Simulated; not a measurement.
KNaCl2, ordered on the rocksalt lattice (R-3m) with 4 atoms a cell, relaxed with r2SCAN in a PAW code. It is trigonal, R-3m (No. 166); conventional cell a = 4.186 Å, c = 20.834 Å, 26.35 Å³ an atom. Na has 6 Cl at 2.87 Å; K has 6 Cl at 3.09 Å; Cl has 3 Na at 2.87 Å and 3 K at 3.09 Å.

The axes x, y and z are those of this cell:
```xyz
4
Lattice="2.0932 1.2085 6.9445 -2.0932 1.2085 6.9445 0.0000 -2.4171 6.9445" Properties=species:S:1:pos:R:3 pbc="T T T"
Na    2.0932    1.2085    6.9445
K     0.0000    0.0000   10.4168
Cl    0.0000    0.0000    5.4018
Cl    0.0000    0.0000   15.4317
```

Unstrained: The PBE gap is direct at Γ: 5.100 eV. The r2SCAN gap is direct at Γ: 5.794 eV. Meshes: PBE 8×8×8, r2SCAN 8×8×8. Strains are changes of length per length. After each strain the atoms were relaxed again with r2SCAN within the symmetry that the strain leaves, so tilts or polar shifts that break it weren't tested; points keep the names that they have in the unstrained zone. Simulation only: spin-unpolarised, and no claim that this is the phase found in nature.

Task: Apply uniaxial -2.74 % along z, other directions held. How far does the gap move, against the unstrained cell?

Result: PBE: the gap goes from 5.100 to 5.151 eV (+0.051 eV). r2SCAN: the gap goes from 5.794 to 5.849 eV (+0.055 eV). The r2SCAN energy rises by 2.4 meV an atom.

Task: Estimate what epitaxial -0.54 % in the xy plane, free normal strain +0.48 % does to the gap.

Result: PBE: the gap goes from 5.100 to 5.124 eV (+0.024 eV). r2SCAN: the gap goes from 5.794 to 5.820 eV (+0.026 eV). The r2SCAN energy rises by 0.2 meV an atom.

Wall time of the runs with 4 atoms in the input: PBE single point (2 runs), 4.2 to 4.3 s each on 4 threads; r2SCAN single point (3 runs), 12 to 53 s each on 2 to 4 threads; PBE band structure, 28 s on 2 threads; PBE relaxation, 51 s on 2 threads; r2SCAN relaxation, 1.9 min on 2 threads. They ran on Arm Neoverse N1 (where recorded). The times give a sense of scale, and aren't a controlled comparison. Some hosts were shared, and the program was a development build.
